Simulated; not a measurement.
A strain series on ZnSe (wurtzite): epitaxial in the xy plane

Wurtzite ZnSe, relaxed with r2SCAN, then strained (epitaxial in the xy plane; changes of length per length, axes as in the cell below) with the atoms relaxed again within the symmetry that is left. The symmetry is P6_3mc (No. 186, hexagonal); conventional cell a = 4.000 Å, c = 6.569 Å, 22.75 Å³ an atom. Around Zn lie 4 Se at 2.45–2.46 Å; around Se lie 4 Zn at 2.45–2.46 Å. The values are computed, spin-unpolarised, and not measurements.

```xyz
4
Lattice="3.9998 0.0000 0.0000 -1.9999 3.4639 0.0000 0.0000 0.0000 6.5695" Properties=species:S:1:pos:R:3 pbc="T T T"
Zn    0.0000    2.3093    0.0031
Zn    1.9999    1.1546    3.2878
Se    0.0000    2.3093    2.4605
Se    1.9999    1.1546    5.7453
```

Gaps are the least over each mesh (PBE 12×12×4, r2SCAN 12×12×4, HSE06 6×6×4 when unstrained) and the special points, which keep their unstrained names; stress is the change from the unstrained cell, compression positive.

```
strain (%)  free normal strain (%)  gap, PBE (eV)  gap, r2SCAN (eV)  gap, HSE06 (eV)  edges, HSE06  in-plane stress, r2SCAN (GPa)  energy rise, r2SCAN (meV/atom)
      -4.0                   +2.44          1.268             1.841            2.389             Γ                          +6.07                            32.6
      -2.5                   +1.51          1.325             1.907            2.453             Γ                          +3.62                            12.4
      -2.0                   +1.21          1.335             1.919            2.464             Γ                          +2.85                             7.8
       0.0                    0.00          1.333             1.920            2.461             Γ                           0.00                             0.0
      +1.0                   -0.53          1.309             1.895            2.433             Γ                          -1.32                             1.9
      +2.0                   -1.11          1.218             1.797            2.330             Γ                          -2.52                             7.4
      +5.0                   -2.71          0.959             1.517            2.031             Γ                          -5.58                            43.2
     +5.31                   -2.87          0.937             1.492                –             –                          -5.85                            48.3
     +5.99                   -3.23          0.893             1.441            1.947             Γ                          -6.41                            60.5
```

Between zero and the nearest strains the slope of the HSE06 gap against strain is -0.002 eV per percent for negative and -0.028 for positive strain.

Spin-orbit coupling is left out.

The meshes of the hybrids are coarse, so their gaps aren't converged to the digits shown.

Wall-clock times with 4 atoms in the input: PBE single point (9 runs), 4.9 to 11 s each; r2SCAN single point (9 runs), 11 to 22 s each; HSE06 single point (8 runs), 1.9 to 5.3 min each. They ran on 2 to 4 threads of various Arm Neoverse and Intel Xeon processors (where recorded). This isn't a like-for-like benchmark. Some hosts were shared with other jobs. The program was a development build.
